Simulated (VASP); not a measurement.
Wanted: the native input for a VASP 6.6.1 run.

```
Task                   : band structure
Functional             : PBE
Potentials or basis    : VASP PAW PBE potentials, release 64 (Ir, S)
Cutoff                 : 900 eV
k mesh                 : 9 × 9 × 9
Occupations            : fermi-dirac, width 0.05 eV
Spin                   : no spin polarisation
Further INCAR settings : ALGO = Normal; EDIFF = 1e-06; NBANDS = 14
```

The system is IrS.

```
Ir S
1.0
     0.00000    2.67211    2.67211
     2.67211    0.00000    2.67211
     2.67211    2.67211    0.00000
Ir S
1 1
Direct
  0.00000 0.00000 0.00000
  0.50000 0.50000 0.50000
```

The cell was built by a generator and needn't be a form met in nature.

One way to write it, as run:

POSCAR

```
IrS
1.0
    0.0000000000      2.6721059400      2.6721059400
    2.6721059400      0.0000000000      2.6721059400
    2.6721059400      2.6721059400      0.0000000000
Ir S
1 1
Direct
    0.0000000000      0.0000000000      0.0000000000
    0.5000000000      0.5000000000      0.5000000000
```

INCAR.step1

```
SYSTEM = IrS
PREC = Accurate
ENCUT = 900
EDIFF = 1E-6
ISMEAR = -1
SIGMA = 0.05
LREAL = .False.
LASPH = .True.
NELM = 100
ALGO = Normal
ISIF = 2
LWAVE = .False.
LCHARG = .True.
LMAXMIX = 4
GGA = PE
NBANDS = 14
```

KPOINTS.step1

```
Automatic mesh
0
Gamma
  9 9 9
  0 0 0
```

INCAR.step2

```
SYSTEM = IrS
PREC = Accurate
ENCUT = 900
EDIFF = 1E-6
ISMEAR = 0
SIGMA = 0.05
LREAL = .False.
LASPH = .True.
NELM = 100
ALGO = Normal
ISIF = 2
LWAVE = .False.
LCHARG = .False.
LMAXMIX = 4
GGA = PE
NBANDS = 14
ICHARG = 11
```

KPOINTS.step2

```
path GXWKGLUWLK,UX
20
line-mode
reciprocal
 0.0000000000  0.0000000000  0.0000000000  G
 0.5000000000  0.0000000000  0.5000000000  X

 0.5000000000  0.0000000000  0.5000000000  X
 0.5000000000  0.2500000000  0.7500000000  W

 0.5000000000  0.2500000000  0.7500000000  W
 0.3750000000  0.3750000000  0.7500000000  K

 0.3750000000  0.3750000000  0.7500000000  K
 0.0000000000  0.0000000000  0.0000000000  G

 0.0000000000  0.0000000000  0.0000000000  G
 0.5000000000  0.5000000000  0.5000000000  L

 0.5000000000  0.5000000000  0.5000000000  L
 0.6250000000  0.2500000000  0.6250000000  U

 0.6250000000  0.2500000000  0.6250000000  U
 0.5000000000  0.2500000000  0.7500000000  W

 0.5000000000  0.2500000000  0.7500000000  W
 0.5000000000  0.5000000000  0.5000000000  L

 0.5000000000  0.5000000000  0.5000000000  L
 0.3750000000  0.3750000000  0.7500000000  K

 0.6250000000  0.2500000000  0.6250000000  U
 0.5000000000  0.0000000000  0.5000000000  X
```

Potentials or basis: VASP PAW PBE potentials, release 64 (Ir, S).

Launch:

```bash
$ cat potpaw_PBE.64/Ir/POTCAR potpaw_PBE.64/S/POTCAR > POTCAR
$ cp INCAR.step1 INCAR
$ cp KPOINTS.step1 KPOINTS
$ mpirun -np 1 vasp_std > vasp.out
$ cp INCAR.step2 INCAR
$ cp KPOINTS.step2 KPOINTS
$ mpirun -np 1 vasp_std > vasp.out
```

Results of the run:

* Band gap along the path: none (metal or under the smearing width)

Caveat: the log is that of the step along the path at fixed density, whose energy, stress, charges and moments have no meaning; spin-orbit coupling is left out, which moves the levels of the heavy elements.

Wall time 83 s on 1 thread of AMD EPYC 9R45 96-Core Processor (Zen 5), on a shared host, peak memory 0.4 GiB.
